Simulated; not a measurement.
An ordered 4-atom cell of AlInAs2 on the zincblende lattice (P-4m2) at its r2SCAN geometry, run at 3 levels of theory. Non-magnetic throughout. Whether this structure exists isn't addressed.

The PBE+SOC input:
```yaml
crystal:
  lattice:
    - [4.160794182, 0.0, 0.0]
    - [0.0, 4.160794182, 0.0]
    - [0.0, 0.0, 5.8893366359]
  atoms:
    - { symbol: Al, position: [0.0, 0.0, 0.0] }
    - { symbol: As, position: [0.0, 0.5, 0.2285316919] }
    - { symbol: In, position: [0.5, 0.5, 0.5] }
    - { symbol: As, position: [0.5, 0.0, 0.7714683081] }
kpoints:
  mp_grid: { grid: [6, 6, 4] }
  band_path:
    path:
      - [0.0, 0.0, 0.0]
      - [0.0, 0.5, 0.0]
      - [0.5, 0.5, 0.0]
      - [0.0, 0.0, 0.5]
      - [0.0, 0.5, 0.5]
      - [0.5, 0.5, 0.5]
    npoints: 1
hamiltonian:
  xc: pbe
scf:
  occupations: { method: fermi_dirac, width: 0.02 }
  n_extra_bands: 10
magnetization:
  noncollinear: true
  spin_orbit: true
output:
  forces: true
  stress: true
  eigenvalues: true
  write_density: true
  write_potential: true
  elf: true
  volumetric_format: npy
```

Main results, then, where recorded, the levels near the gap in eV from the Fermi energy (columns number the bands from 0), one row a point of the path (Γ, X, M, Z, R, A):
```
Crystal: 4 atoms, lattice volume = 101.957 Å³
Symmetry: 8 space group operations + 8 with time reversal
Magnetic group: BNS 115.284 (UNI 944)
```
```
Basis set: ecut = 420 eV, 1947 PW (Γ)
k-points: 30 of 144 (time reversal used)
SCF 1 converged in 8 iterations: F = -15851.172337 eV  dr2 = 2.64e-8
Free energy (F): -15851.172337 eV
Fermi energy:    7.462696 eV
--- Forces (eV/Å), atoms counted from 1 ---
  atom   1  Al      0.00000      0.00000      0.00000
  atom   2  As      0.00000      0.00000    -0.04652
  atom   3  In      0.00000      0.00000      0.00000
  atom   4  As      0.00000      0.00000      0.04652
--- Stress (GPa, compression-positive) ---
        1.914354       0.000000       0.000000
        0.000000       1.914354       0.000000
        0.000000       0.000000       1.885831
  P = ⅓ Tr σ = 1.9048 GPa (19.048 kbar)
```
```tsv
band_40	band_41	band_42	band_43	band_44	band_45	band_46	band_47	band_48	band_49	band_50	band_51
-0.786	-0.786	-0.422	-0.422	-0.288	-0.288	0.288	0.288	1.346	1.346	1.701	1.701
-3.108	-3.108	-1.766	-1.766	-1.108	-1.108	2.174	2.174	2.907	2.907	4.591	4.591
-2.658	-2.658	-2.579	-2.579	-2.462	-2.462	1.057	1.057	1.111	1.111	1.129	1.129
-2.138	-2.138	-1.484	-1.484	-1.472	-1.472	1.692	1.692	2.111	2.111	2.619	2.619
-1.428	-1.428	-1.272	-1.272	-0.947	-0.947	0.823	0.823	1.174	1.174	3.801	3.801
-3.348	-3.348	-3.231	-3.231	-3.185	-3.185	3.916	3.916	3.941	3.941	4.123	4.123
```

With PBE+SOC the gap is 0.58 eV and direct, at Γ.

Q: In the first input these blocks are replaced (the band path and keys that only write files left aside):
```yaml
hamiltonian:
  xc: r2scan
scf:
  occupations: { method: fixed }
  n_extra_bands: 5
```
(magnetization left out)
What comes out?

A:
```
Basis set: ecut = 500 eV, 2589 PW (Γ)
k-points: 30 of 144 (time reversal used)
SCF 1 converged in 7 iterations: F = -15883.359907 eV  dr2 = 7.56e-9
Free energy (F): -15883.359907 eV
Fermi energy:    6.851023 eV
--- Forces (eV/Å), atoms counted from 1 ---
  atom   1  Al      0.00000      0.00000      0.00000
  atom   2  As      0.00000      0.00000    -0.00174
  atom   3  In      0.00000      0.00000      0.00000
  atom   4  As      0.00000      0.00000      0.00174
--- Stress (GPa, compression-positive) ---
       -0.020149       0.000000       0.000000
        0.000000      -0.020149       0.000000
        0.000000       0.000000      -0.013431
  P = ⅓ Tr σ = -0.0179 GPa (-0.179 kbar)
```
```tsv
band_20	band_21	band_22	band_23	band_24	band_25
-0.288	0.000	0.000	1.196	2.040	2.437
-2.771	-1.428	-0.726	2.986	3.714	5.427
-2.304	-2.304	-2.124	1.789	1.789	1.824
-1.836	-1.106	-1.106	2.429	2.883	3.438
-1.044	-0.888	-0.609	1.609	2.012	4.598
-3.036	-2.892	-2.892	4.682	4.682	4.910
```
With r2SCAN the gap is 1.20 eV and direct, at Γ. The mean stress is close to zero (-0.02 GPa).

PBE0. Against the first input these blocks differ (the band path and keys that only write files left aside):
```yaml
kpoints:
  mp_grid: { grid: [4, 4, 4] }
hamiltonian:
  xc: pbe0
scf:
  occupations: { method: fixed }
  n_extra_bands: 5
```
(magnetization left out)

```
Basis set: ecut = 420 eV, 1947 PW (Γ)
k-points: 18 of 64 (time reversal used)
SCF 1 stopped early in 4 iterations: F = -15848.920487 eV  dr2 = 2.40e-5
SCF 2 stopped early in 7 iterations: F = -15855.260961 eV  dr2 = 3.04e-6
hybrid outer 1: dexx = +2.062e-2 eV, tail = 1.00e-4 eV
SCF 3 converged in 7 iterations: F = -15855.261419 eV  dr2 = 1.46e-10
hybrid outer 2: dexx = +2.771e-6 eV, tail = 5.96e-8 eV, Δε = 2.36e-3 eV, ΔF = 1.74e-3 eV/Å
Free energy (F): -15855.261419 eV
Fermi energy:    6.323001 eV
--- Forces (eV/Å), atoms counted from 1 ---
  atom   1  Al      0.00000      0.00000      0.00000
  atom   2  As      0.00000      0.00000      0.02895
  atom   3  In      0.00000      0.00000      0.00000
  atom   4  As      0.00000      0.00000    -0.02895
--- Stress (GPa, compression-positive) ---
        0.122754       0.000000       0.000000
        0.000000       0.122754       0.000000
        0.000000       0.000000      -0.428723
  P = ⅓ Tr σ = -0.0611 GPa (-0.611 kbar)
```
```tsv
band_20	band_21	band_22	band_23	band_24	band_25
-0.248	0.000	0.000	2.101	2.979	3.440
-2.988	-1.535	-0.783	4.015	4.826	6.523
-2.467	-2.467	-2.271	2.716	2.716	2.843
-1.972	-1.200	-1.200	3.456	3.860	4.449
-1.100	-0.929	-0.659	2.599	2.936	5.705
-3.277	-3.113	-3.113	5.747	5.747	6.207
```

PBE0 gives a direct gap of 2.10 eV at Γ. The mean stress, -0.1 GPa, is small, and the program warns that its thresholds are loose for a hybrid's stress.

The hybrids run on coarser meshes, which limits their stresses and small splittings of levels.

Totals of different functionals, or with and without spin-orbit coupling, can't be compared.

Only the levels marked +SOC include spin-orbit coupling.

The meshes of the hybrids are coarse, so their gaps aren't converged to the digits shown.

Timing: 6 timed runs behind this (inputs of 4 atoms) needed 10 s to 1.9 min of wall time each (median 31 s), on 2 threads of Arm Neoverse V1. Of these: PBE band structure, 10 s; r2SCAN single point, 15 s; PBE relaxation, 22 s; r2SCAN relaxation, 43 s; PBE0 single point, 1.9 min. Launch command: `dft run input.yaml --threads 2 --pin off --max-ram 2211MiB --backend cpu --events-out ev --progress --plain --runs-dir out`. Each time covers all that its run computed. The hosts were shared with other jobs. The program was a development build.
